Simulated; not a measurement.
# YbN (rocksalt): one cell, many starting occupations (series 2)

How far apart do the states of YbN (rocksalt) lie when only the starting occupations change? Cell and atoms stay fixed. The start comes from a prototype table, not from a measured structure.

Program: an electronic-structure code. Level of theory: DFT r²SCAN without U, plane waves, PAW, no spin–orbit coupling unless a run says so. These are calculated values, not measurements.

2 further runs of the same task are left out: 2 that didn't finish.

### 1 The system as given

The structure is cubic, space group Fm-3m (No. 225). Conventional cell: a = 4.785 Å, b = 4.785 Å, c = 4.785 Å, α = 90.00°, β = 90.00°, γ = 90.00°. Around Yb (site symmetry m-3m) lie 6 N at 2.39 Å. N (site symmetry m-3m) is surrounded by 6 Yb at 2.39 Å.

Structure file:

```
Yb N
1.0
     0.00000    2.39260    2.39260
     2.39260    0.00000    2.39260
     2.39260    2.39260    0.00000
Yb N
1 1
Direct
  0.50000 0.50000 0.50000
  0.00000 0.00000 0.00000
```

Magnetic order typed: ferromagnetic.

The runs: random orbitals: single harmonics, second filling; random orbitals: single harmonics, first filling; random orbitals: fully mixed, one electron more; random orbitals: drawn by pairs, first filling.

An earlier series on this cell reached its lowest free state from «from atoms, default search», perhaps among other starts.

### 2 Random orbitals: single harmonics, second filling

File input.yaml:

```yaml
crystal:
  lattice:
    - [0.0, 2.39259873, 2.39259873]
    - [2.39259873, 0.0, 2.39259873]
    - [2.39259873, 2.39259873, 0.0]
  atoms:
    - { symbol: Yb, position: [0.5, 0.5, 0.5], spin: 1.0 }
    - { symbol: "N", position: [0.0, 0.0, 0.0] }
basis:
  ecutwfc: 500
  ecutrho_ratio: 4
kpoints:
  mp_grid: { grid: [7, 7, 7] }
hamiltonian:
  xc: r2scan
  hubbard:
    sites:
      - { site: 0, l: f, u_eff: 0.0, starting_ns: [{ spin: up, occupation_matrix: s0up }, { spin: down, occupation_matrix: s0down }] }
    occupation_matrices:
      s0up:
        matrix:
          - [0.97, 0.0, 0.0, 0.0, 0.0, 0.0, 0.0]
          - [0.0, 0.97, 0.0, 0.0, 0.0, 0.0, 0.0]
          - [0.0, 0.0, 0.97, 0.0, 0.0, 0.0, 0.0]
          - [0.0, 0.0, 0.0, 0.97, 0.0, 0.0, 0.0]
          - [0.0, 0.0, 0.0, 0.0, 0.97, 0.0, 0.0]
          - [0.0, 0.0, 0.0, 0.0, 0.0, 0.97, 0.0]
          - [0.0, 0.0, 0.0, 0.0, 0.0, 0.0, 0.97]
      s0down:
        matrix:
          - [0.97, 0.0, 0.0, 0.0, 0.0, 0.0, 0.0]
          - [0.0, 0.97, 0.0, 0.0, 0.0, 0.0, 0.0]
          - [0.0, 0.0, 0.97, 0.0, 0.0, 0.0, 0.0]
          - [0.0, 0.0, 0.0, 0.97, 0.0, 0.0, 0.0]
          - [0.0, 0.0, 0.0, 0.0, 0.97, 0.0, 0.0]
          - [0.0, 0.0, 0.0, 0.0, 0.0, 0.97, 0.0]
          - [0.0, 0.0, 0.0, 0.0, 0.0, 0.0, 0.02]
    ns_hold: { iters: 12 }
scf:
  occupations: { method: gaussian, width: 0.05 }
  lower_state_search: "off"
  max_iter: 150
output:
  forces: true
  stress: true
  eigenvalues: true
  populations: true
  hubbard: { sites: [{ site: 0, l: f }] }
magnetization:
  spin_polarized: true
```

The typed matrices put 0.97 on the chosen orbitals and 0.02 on the others, and are held for 12 cycles.

The run is started by

```console
dft run input.yaml --threads 2 --pin off --max-ram 3072MiB --backend cpu --events-out ev --progress --plain --runs-dir out
```

What it wrote, cut to the lines that bear on the results:

```text
Warning: crystal.symmetry: narrowed to the stabiliser of the occupation matrices — unitary ops 48 → 8; lowered by the specified shell (site 0, l: f); largest admitted image defect 4.4e-16, smallest excluded 8.9e-1 — at a splitting's scale: the group the occupation matrices' own texture admits
Warning: RAYON_NUM_THREADS=2 ignored (pool sized by the plan → 2); use --threads N
Yb: projections on atomic orbitals take those of the free atom [Kr 4d10] 4f14 5s2 5p6 5d0 6s2, of charge +0.00 (hamiltonian.pseudopotentials.projection_atoms); the dataset's partial waves leave at most 1.5e-4 of an orbital's norm unspanned inside its sphere
N: projections on atomic orbitals take those of the free atom [He] 2s2 2p3, of charge +0.00 (hamiltonian.pseudopotentials.projection_atoms); the dataset's partial waves leave at most 9.3e-9 of an orbital's norm unspanned inside its sphere
[...]
Pseudopotentials: kind: paw
Pseudopotential: Yb, paw, valence charge 24, recommended cutoff 500 eV (meta_gga), Yb.paw
Pseudopotential: N, paw, valence charge 5, recommended cutoff 500 eV (meta_gga), N.paw
Functional definition: r2SCAN
[...]
Crystal: 2 atoms, lattice volume = 27.393 Å³
Basis set: ecut = 500 eV, 725 PW (Γ), exchange–correlation on 100×100×100 points (64 copies of the dense FFT grid, shifted against one another)
Bands: 19, of which v1, the nominal top of the filled ones, is band 15 counted from 1 (14 counted from 0)
Symmetry: 8 space group operations
k-points: 64 of 343
[...]
Starting moments: Σ|m| = 1 μB on 1 of 2 sites
[...]
WARN: hamiltonian.hubbard: on 1 of 2 specified blocks the occupation matrix of this SCF's result fails the test of the specified filling. At site 0 ↓ (sites count from 0 in the list of atoms of the cell that this SCF solves) the least filled combination of the orbitals specified full has [...]
  site 0 (l=f) ↓: largest change of an orbital's occupation 0.6844; electrons 5.8400 specified, 6.2373 found; spectral distance 0.3605
  site 0 (l=f) ↑: largest change of an orbital's occupation 0.0273; electrons 6.7900 specified, 6.9591 found; spectral distance 0.0649
--- Forces (eV/Å), atoms counted from 1 ---
  atom   1  Yb     0.00000000     0.00000000    -0.00000000
  atom   2  N      0.00000000     0.00000000     0.00000000
[...]
--- Stress (GPa, compression-positive) ---
       -0.321924       0.000000       0.000000
        0.000000      -2.892365       0.000000
        0.000000       0.000000      -0.321986
  P = ⅓ Tr σ = -1.1788 GPa (-11.788 kbar)
--- Band table (eV; the first three rows and the last of 128) ---
  k-point 0 ↑: bands = ["-37.4433", "-8.7905", "-8.2532", "-8.2530", "1.2485", "12.5048", "13.4852", "13.4854", "14.0341", "14.2160", "14.2857", "14.2858", "15.8905", "16.2966", "16.2967", "19.9133", "19.9134", "20.0289", "20.2055"]
[...]
Occupation matrices written to <dir>
--- Löwdin populations: 2 sites ---
  site symbol       q [e]    m [muB]
     0     Yb     23.4211     0.7133
     1      N      5.5282     0.1619
  spilling = 0.001750 (of n_electrons = 29.000000)
--- Occupation matrices: 1 shell (run DFT+U table (all-electron-ortho-atomic); ε = 2.00e-2, provisional) ---
  Yb0 f_4F: site group Oh (m-3m)
  Yb0 f_4F up     Tr n = 6.9591  λ = 0.988 0.988 0.996 0.997 0.997 0.997 0.997  [7× z3 0.14 (T1u 0.43) T1u(0.43)]
  Yb0 f_4F dn     Tr n = 6.2373  λ = 0.376 0.944 0.944 0.989 0.994 0.995 0.995  [y(3x2-y2) 0.62 (T1u 1.00) T1u(1.00) | 2× z3 0.40 (T1u 0.81) T1u(0.81) | 4× xyz 0.25 (T2u 0.65) T2u(0.65)]
  specified occupation → Yb0 f_4F up: matrix, ‖Δ‖_F = 0.0649, Tr Δ = -0.1691, displaced = 0.0845, d_λ = 0.0649; orbital distance = 0.0000
  specified occupation → Yb0 f_4F dn: matrix, ‖Δ‖_F = 0.7533, Tr Δ = -0.3973, displaced = 0.5597, d_λ = 0.3605; orbital distance = 0.8662
  Tr n, λ and their labels are of the run-group-symmetrised matrices; stabiliser: 16 of 96 elements of G0×{1,Θ} (closed), max defect 2.0e-4 at τ = 4.2e-3
```

It took 32 s on 2 threads of Arm Neoverse V2, shared host; peak memory 0.47 GiB.

End state: no gap, pressure -1.2 GPa, moments in spheres Yb 0.76; N 0.12 μB, largest force component 0.00 eV/Å, 8 symmetry operations imposed. The program reports that the typed filling wasn't kept.

The shells' filling, with natural orbitals sorted by occupation:

```csv
shell,channel,electrons,over 0.8,0.2 to 0.8,under 0.2
Yb 4f (atom 1),up,6.96,7,0,0
Yb 4f (atom 1),down,6.24,6,1,0
```

### 3 Random orbitals: single harmonics, first filling

Changes to input.yaml since step 2:

```diff
@@ -30,3 +30,3 @@
         matrix:
-          - [0.97, 0.0, 0.0, 0.0, 0.0, 0.0, 0.0]
+          - [0.02, 0.0, 0.0, 0.0, 0.0, 0.0, 0.0]
           - [0.0, 0.97, 0.0, 0.0, 0.0, 0.0, 0.0]
@@ -36,4 +36,4 @@
           - [0.0, 0.0, 0.0, 0.0, 0.0, 0.97, 0.0]
-          - [0.0, 0.0, 0.0, 0.0, 0.0, 0.0, 0.02]
-    ns_hold: { iters: 12 }
+          - [0.0, 0.0, 0.0, 0.0, 0.0, 0.0, 0.97]
+    ns_hold: until_converged
 scf:
```

The typed matrices put 0.97 on the chosen orbitals and 0.02 on the others, and are held until the SCF converges, then released.

The run is started by

```console
dft run input.yaml --threads 2 --pin off --max-ram 3072MiB --backend cpu --events-out ev --progress --plain --runs-dir out
```

What it wrote, cut to the lines that bear on the results:

```text
Warning: crystal.symmetry: narrowed to the stabiliser of the occupation matrices — unitary ops 48 → 16; lowered by the specified shell (site 0, l: f); largest admitted image defect 1.3e-15, smallest excluded 9.5e-1 — at a splitting's scale: the group the occupation matrices' own texture admits
Warning: RAYON_NUM_THREADS=2 ignored (pool sized by the plan → 2); use --threads N
Yb: projections on atomic orbitals take those of the free atom [Kr 4d10] 4f14 5s2 5p6 5d0 6s2, of charge +0.00 (hamiltonian.pseudopotentials.projection_atoms); the dataset's partial waves leave at most 1.5e-4 of an orbital's norm unspanned inside its sphere
N: projections on atomic orbitals take those of the free atom [He] 2s2 2p3, of charge +0.00 (hamiltonian.pseudopotentials.projection_atoms); the dataset's partial waves leave at most 9.3e-9 of an orbital's norm unspanned inside its sphere
[...]
[... 2 set-up lines as earlier in the session ...]
[...]
Occupation matrices written to <dir>
--- Löwdin populations: 2 sites ---
  site symbol       q [e]    m [muB]
     0     Yb     23.4211     0.7133
     1      N      5.5281     0.1619
  spilling = 0.001750 (of n_electrons = 29.000000)
--- Occupation matrices: 1 shell (run DFT+U table (all-electron-ortho-atomic); ε = 2.00e-2, provisional) ---
  Yb0 f_4F: site group Oh (m-3m)
  Yb0 f_4F up     Tr n = 6.9591  λ = 0.988 0.988 0.996 0.997 0.997 0.997 0.997  [7× z3 0.14 (T1u 0.43) T1u(0.43)]
  Yb0 f_4F dn     Tr n = 6.2373  λ = 0.376 0.944 0.944 0.989 0.994 0.995 0.995  [z3 1.00 (T1u 1.00) T1u(1.00) | 2× x(x2-3y2) 0.48 (T1u 0.81) T1u(0.81) | 4× z(x2-y2) 0.25 (T2u 0.65) T2u(0.65)]
  specified occupation → Yb0 f_4F up: matrix, ‖Δ‖_F = 0.0649, Tr Δ = -0.1691, displaced = 0.0845, d_λ = 0.0649; orbital distance = 0.0000
  specified occupation → Yb0 f_4F dn: matrix, ‖Δ‖_F = 0.3605, Tr Δ = -0.3973, displaced = 0.2502, d_λ = 0.3605; orbital distance = 0.0000
  Tr n, λ and their labels are of the run-group-symmetrised matrices; stabiliser: 16 of 96 elements of G0×{1,Θ} (closed), max defect 3.8e-15 at τ = 4.2e-3
```

It took 15 s on 2 threads of Arm Neoverse V2, shared host; peak memory 0.43 GiB.

Result: no gap, pressure -1.2 GPa, moments in spheres Yb 0.76; N 0.12 μB, largest force component 0.00 eV/Å, 16 symmetry operations imposed.

How the shells are filled (orbitals counted by the eigenvalues of the occupation matrices):

```csv
shell,channel,electrons,over 0.8,0.2 to 0.8,under 0.2
Yb 4f (atom 1),up,6.96,7,0,0
Yb 4f (atom 1),down,6.24,6,1,0
```

### 4 Random orbitals: fully mixed, one electron more

Changes to input.yaml since step 3:

```diff
@@ -6,3 +6,3 @@
   atoms:
-    - { symbol: Yb, position: [0.5, 0.5, 0.5], spin: 1.0 }
+    - { symbol: Yb, position: [0.5, 0.5, 0.5], spin: 0.3 }
     - { symbol: "N", position: [0.0, 0.0, 0.0] }
@@ -30,3 +30,3 @@
         matrix:
-          - [0.02, 0.0, 0.0, 0.0, 0.0, 0.0, 0.0]
+          - [0.97, 0.0, 0.0, 0.0, 0.0, 0.0, 0.0]
           - [0.0, 0.97, 0.0, 0.0, 0.0, 0.0, 0.0]
```

At this filling each channel is wholly full or empty, so no choice of orbitals remains. The typed matrices put 0.97 on the chosen orbitals and 0.02 on the others, and are held until the SCF converges, then released.

The run is started by

```console
dft run input.yaml --threads 2 --pin off --max-ram 3072MiB --backend cpu --events-out ev --progress --plain --runs-dir out
```

What it wrote, cut to the lines that bear on the results:

```text
Warning: RAYON_NUM_THREADS=2 ignored (pool sized by the plan → 2); use --threads N
Yb: projections on atomic orbitals take those of the free atom [Kr 4d10] 4f14 5s2 5p6 5d0 6s2, of charge +0.00 (hamiltonian.pseudopotentials.projection_atoms); the dataset's partial waves leave at most 1.5e-4 of an orbital's norm unspanned inside its sphere
N: projections on atomic orbitals take those of the free atom [He] 2s2 2p3, of charge +0.00 (hamiltonian.pseudopotentials.projection_atoms); the dataset's partial waves leave at most 9.3e-9 of an orbital's norm unspanned inside its sphere
[...]
[... 4 set-up lines as earlier in the session ...]
[...]
Crystal: 2 atoms, lattice volume = 27.393 Å³
Basis set: ecut = 500 eV, 725 PW (Γ), exchange–correlation on 100×100×100 points (64 copies of the dense FFT grid, shifted against one another)
[...]
WARN: the starting moments were not kept: the SCF closed with an absolute magnetisation of 6.5e-5 μB, where they sum to 0.3 μB in size (1 site). That is at most 0.1 of that sum. Measured as dr2_m measures the in/out step, that magnetisation stands 8.9e-9 eV from none, at or under the [...]
Occupation matrices written to <dir>
--- Löwdin populations: 2 sites ---
  site symbol       q [e]    m [muB]
     0     Yb     23.4979    -0.0001
     1      N      5.4619    -0.0000
  spilling = 0.001386 (of n_electrons = 29.000000)
--- Occupation matrices: 1 shell (run DFT+U table (all-electron-ortho-atomic); ε = 2.00e-2, provisional) ---
  Yb0 f_4F: site group Oh (m-3m)
  Yb0 f_4F up     Tr n = 6.6688  λ = 0.912 0.912 0.912 0.981 0.981 0.981 0.991  [3× z3 0.33 (T1u 1.00) T1u(1.00) | 4× z(x2-y2) 0.25 (T2u 0.75) T2u(0.75)]
  Yb0 f_4F dn     Tr n = 6.6688  λ = 0.912 0.912 0.912 0.981 0.981 0.981 0.991  [3× z3 0.33 (T1u 1.00) T1u(1.00) | 4× z(x2-y2) 0.25 (T2u 0.75) T2u(0.75)]
  specified occupation → Yb0 f_4F up: matrix, ‖Δ‖_F = 0.1051, Tr Δ = +0.1212, displaced = 0.1146, d_λ = 0.1051; orbital distance = 0.0000
  specified occupation → Yb0 f_4F dn: matrix, ‖Δ‖_F = 0.1050, Tr Δ = +0.1212, displaced = 0.1146, d_λ = 0.1050; orbital distance = 0.0000
  Tr n, λ and their labels are of the run-group-symmetrised matrices; stabiliser: 96 of 96 elements of G0×{1,Θ} (closed), max defect 4.3e-5 at τ = 4.2e-3
```

Wall time 8.1 s (2 threads of Arm Neoverse V2, shared host); peak memory 0.39 GiB.

It ends with no gap, pressure -1.8 GPa, no moment over 0.05 μB in any sphere, largest force component 0.00 eV/Å, 48 symmetry operations imposed.

How the shells are filled (orbitals counted by the eigenvalues of the occupation matrices):

```csv
shell,channel,electrons,over 0.8,0.2 to 0.8,under 0.2
Yb 4f (atom 1),up,6.67,7,0,0
Yb 4f (atom 1),down,6.67,7,0,0
```

### 5 Random orbitals: drawn by pairs, first filling

Changes to input.yaml since step 4:

```diff
@@ -6,3 +6,3 @@
   atoms:
-    - { symbol: Yb, position: [0.5, 0.5, 0.5], spin: 0.3 }
+    - { symbol: Yb, position: [0.5, 0.5, 0.5], spin: 1.0 }
     - { symbol: "N", position: [0.0, 0.0, 0.0] }
@@ -31,6 +31,6 @@
           - [0.97, 0.0, 0.0, 0.0, 0.0, 0.0, 0.0]
-          - [0.0, 0.97, 0.0, 0.0, 0.0, 0.0, 0.0]
+          - [0.0, 0.25587, 0.0, 0.0, 0.41042, 0.0, 0.0]
           - [0.0, 0.0, 0.97, 0.0, 0.0, 0.0, 0.0]
           - [0.0, 0.0, 0.0, 0.97, 0.0, 0.0, 0.0]
-          - [0.0, 0.0, 0.0, 0.0, 0.97, 0.0, 0.0]
+          - [0.0, 0.41042, 0.0, 0.0, 0.73413, 0.0, 0.0]
           - [0.0, 0.0, 0.0, 0.0, 0.0, 0.97, 0.0]
```

The typed matrices put 0.97 on the chosen orbitals and 0.02 on the others, and are held until the SCF converges, then released.

The run is started by

```console
dft run input.yaml --threads 2 --pin off --max-ram 3072MiB --backend cpu --events-out ev --progress --plain --runs-dir out
```

What it wrote, cut to the lines that bear on the results:

```text
Warning: crystal.symmetry: narrowed to the stabiliser of the occupation matrices — unitary ops 48 → 4; lowered by the specified shell (site 0, l: f); largest admitted image defect 4.4e-16, smallest excluded 6.7e-1 — at a splitting's scale: the group the occupation matrices' own texture admits
Warning: RAYON_NUM_THREADS=2 ignored (pool sized by the plan → 2); use --threads N
Yb: projections on atomic orbitals take those of the free atom [Kr 4d10] 4f14 5s2 5p6 5d0 6s2, of charge +0.00 (hamiltonian.pseudopotentials.projection_atoms); the dataset's partial waves leave at most 1.5e-4 of an orbital's norm unspanned inside its sphere
N: projections on atomic orbitals take those of the free atom [He] 2s2 2p3, of charge +0.00 (hamiltonian.pseudopotentials.projection_atoms); the dataset's partial waves leave at most 9.3e-9 of an orbital's norm unspanned inside its sphere
[...]
[... 4 set-up lines as earlier in the session ...]
[...]
Crystal: 2 atoms, lattice volume = 27.393 Å³
[...]
WARN: hamiltonian.hubbard: on 1 of 2 specified blocks the occupation matrix of this SCF's result fails the test of the specified filling. At site 0 ↓ (sites count from 0 in the list of atoms of the cell that this SCF solves) the least filled combination of the orbitals specified full has [...]
  P = ⅓ Tr σ = -0.5641 GPa (-5.641 kbar)
--- Band table (eV; the first three rows and the last of 200) ---
  k-point 0 ↑: bands = ["-37.6218", "-8.5947", "-8.5611", "-8.5611", "1.3124", "12.8360", "13.2886", "13.3204", "13.3205", "13.7268", "13.9459", "13.9459", "16.1698", "16.2203", "16.2203", "19.8444", "19.8445", "19.9818", "20.2229"]
[...]
Occupation matrices written to <dir>
--- Löwdin populations: 2 sites ---
  site symbol       q [e]    m [muB]
     0     Yb     23.3945     0.7837
     1      N      5.5512     0.1244
  spilling = 0.001873 (of n_electrons = 29.000000)
--- Occupation matrices: 1 shell (run DFT+U table (all-electron-ortho-atomic); ε = 2.00e-2, provisional) ---
  Yb0 f_4F: site group Oh (m-3m)
  Yb0 f_4F up     Tr n = 6.9689  λ = 0.993 0.993 0.994 0.997 0.997 0.997 0.997  [7× z3 0.14 (T1u 0.43) T1u(0.43)]
  Yb0 f_4F dn     Tr n = 6.1728  λ = 0.252 0.965 0.986 0.986 0.993 0.993 0.997  [xz2 0.62 (T2u 1.00) T2u(1.00) | x(x2-3y2) 0.62 (T1u 1.00) T1u(1.00) | 5× z3 0.20 (T2u 0.40) T2u(0.40)]
  specified occupation → Yb0 f_4F up: matrix, ‖Δ‖_F = 0.0678, Tr Δ = -0.1789, displaced = 0.0895, d_λ = 0.0678; orbital distance = 0.0000
  specified occupation → Yb0 f_4F dn: matrix, ‖Δ‖_F = 0.8882, Tr Δ = -0.3328, displaced = 0.6605, d_λ = 0.2373; orbital distance = 1.0293
  Tr n, λ and their labels are of the run-group-symmetrised matrices; stabiliser: 16 of 96 elements of G0×{1,Θ} (closed), max defect 1.4e-3 at τ = 4.2e-3
```

Wall time 82 s (2 threads of Arm Neoverse V2, shared host); peak memory 0.51 GiB.

Result: no gap, pressure -0.6 GPa, moments in spheres Yb 0.82; N 0.09 μB, largest force component 0.00 eV/Å, 4 symmetry operations imposed. The program reports that the typed filling wasn't kept.

The shells' filling, with natural orbitals sorted by occupation:

```csv
shell,channel,electrons,over 0.8,0.2 to 0.8,under 0.2
Yb 4f (atom 1),up,6.97,7,0,0
Yb 4f (atom 1),down,6.17,6,1,0
```

### 6 The states in order of energy

Energies count from the lowest free state and have the smearing extrapolated to zero.

| start | energy (meV/atom) | gap (eV) | pressure (GPa) | largest moment (μB) | SCF cycles | time |
| --- | --- | --- | --- | --- | --- | --- |
| from atoms, default search (earlier series) | 0.0 | metal | -1.1 | 0.84 | 54 | 2.7 min |
| random orbitals: single harmonics, second filling | 30.2 | metal | -1.2 | 0.76 | 40 | 32 s |
| random orbitals: single harmonics, first filling | 30.2 | metal | -1.2 | 0.76 | 28 | 15 s |
| random orbitals: drawn by pairs, first filling | 47.5 | metal | -0.6 | 0.82 | 70 | 82 s |
| random orbitals: fully mixed, one electron more | 74.5 | metal | -1.8 | 0.00 | 33 | 8.1 s |

The 5 free runs end at 4 energies more than 1 meV/atom apart (states closer than that can still differ), spread over 75 meV/atom; the lowest came from «from atoms, default search (earlier series)». The run with the program's default settings reaches the lowest one found. The lowest state found need not be the ground state, and the geometry wasn't relaxed for any of them. Spin–orbit coupling is left out.
